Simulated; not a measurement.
# Lu on a Hg site + Hg on a Lu site in LuHg

All numbers are calculated (PBE, no spin polarisation, no spin-orbit coupling; PAW set soft_2, 420 eV, k-mesh 3×3×3), not measured.

The relaxed host crystal (no gap at this level of theory):

```
CELL_PARAMETERS angstrom
3.65286 0.00000 0.00000
0.00000 3.65286 0.00000
0.00000 0.00000 3.65286
ATOMIC_POSITIONS crystal
Lu 0.00000 0.00000 0.00000
Hg 0.50000 0.50000 0.50000
```

Supercell of 32 atoms, rows of the matrix [[0,-2,-2],[2,0,-2],[2,-2,0]] times the cell vectors; Lu on a Hg site at (0.500, 0.500, 0.500); Hg on a Lu site at (2.000, 0.000, 0.000) in fractions of the cell above. Atoms are relaxed at the host's cell, from a start shaken by 0.03 Å near the defect.

How does the lattice relax around the defect?

Distances from the Lu atom (Å), by shell of the perfect crystal:

```
shell  perfect crystal    relaxed, charge 0
 8 Lu             3.16  3.33 (3.31 to 3.34)
 6 Hg             3.65  3.37 (3.36 to 3.38)
```

| charge | gap of the cell on the mesh (eV) |
| --- | --- |
| 0 | 0.00 |

No formation energy is given, since most atoms moved, so the host may distort by itself.

Caveats: most atoms moved far, the host may distort by itself; small supercell, so energies and levels can be off by tenths of an eV; one random start near the defect, so other minima are possible.

The two shells around the misplaced Lu move in opposite directions: the Lu neighbours retreat from 3.16 to 3.33 Å, while the Hg neighbours close in from 3.65 to 3.37 Å, so that two clearly separate shells nearly merge. Size accounts for the outward part. Lu is the larger atom, and the unrelaxed Lu–Lu contacts are shorter than those in elemental lutetium, so the antisite starts out under compression. The inward shift of Hg probably reflects both the space opened by the retreating Lu atoms and the polar attraction between electropositive Lu and Hg, which favours unlike neighbours in the ordered compound. How much of either shift belongs to the defect rather than to a cell-wide displacement can't be read from these distances.

The zero gap fits an intermetallic with Lu 5d and Hg 6s–6p bands, where mobile electrons screen the disturbance and localised charge-transition levels have no meaning. Without the distances around the misplaced Hg, it remains open whether that site contracts in the complementary way the size argument predicts.

Wall time of the runs, where recorded: PBE cell relaxation (2 atoms), 3.3 s; PBE single point (32 atoms), 28 s; PBE relaxation (32 atoms), 22 min. They ran on 8 threads of Arm Neoverse V1. Launch command: `dft run input.yaml --threads 8 --pin off --max-ram 14336MiB --backend cpu --events-out ev --progress --plain --runs-dir out`. This isn't a like-for-like benchmark. The machines were shared, so the times are rough. The program was a development build.
